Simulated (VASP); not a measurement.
The system is BeH2.

```xyz
18
Lattice="-3.5799 3.5799 3.5799 3.5799 -3.5799 3.5799 3.5799 3.5799 -3.5799" Properties=species:S:1:pos:R:3 pbc="T T T"
Be    3.5799    0.0000    1.7900
Be    1.7900    0.0000    3.5799
Be    3.5799    1.7900    0.0000
Be    0.0000    3.5799    1.7900
Be    1.7900    3.5799    0.0000
Be    0.0000    1.7900    3.5799
H     2.5429   -0.6350    2.5429
H     2.9449    1.0371    1.0371
H     1.0371    4.2149   -1.0371
H     4.2149   -1.0371    1.0371
H     1.0371   -1.0371    4.2149
H    -1.0371    4.2149    1.0371
H     1.0371    1.0371    2.9449
H     4.2149    1.0371   -1.0371
H     2.5429    2.5429   -0.6350
H     1.0371    2.9449    1.0371
H    -0.6350    2.5429    2.5429
H    -1.0371    1.0371    4.2149
```

The cell was built by a generator and needn't be a form met in nature.

Base run:

| Property | Result |
| --- | --- |
| Program | VASP 6.6.1 |
| Functional | PBE |
| Potentials or basis | VASP PAW PBE potentials, release 64 (Be, H) |
| Cutoff | 520 eV |
| k mesh | 6 × 6 × 6 |
| Occupations | gaussian, width 0.02 eV |
| Spin | no spin polarisation |

Its results: band gap on the k mesh 5.30 eV, indirect (least direct gap 5.47 eV); pressure 0.0 GPa; largest force 0.015 eV/Å.

Problem. The run is repeated on the same cell with these changes: functional from PBE to r2SCAN. What comes out?

Solution. Band gap on the k mesh 5.78 eV, indirect (least direct gap 5.95 eV); pressure -0.4 GPa; largest force 0.038 eV/Å.

r2SCAN gives the wider gap, since meta-GGAs in the generalised Kohn-Sham scheme recover part of the derivative discontinuity.

Caveats: the PAW data sets were made with another functional, which shifts forces and pressure a little (some runs).

A k mesh can miss the band edges.

Wall times with 18 atoms in the input: PBE single point, 1.9 min; r2SCAN single point, 5.4 min. They ran on one MPI rank of Intel Xeon Platinum 8259CL (Skylake/Cascade Lake). Launch command: `mpirun -np 1 vasp_std > vasp.out`. The times give a sense of scale, and aren't a controlled comparison. The hosts were shared with other jobs, which can slow a run.
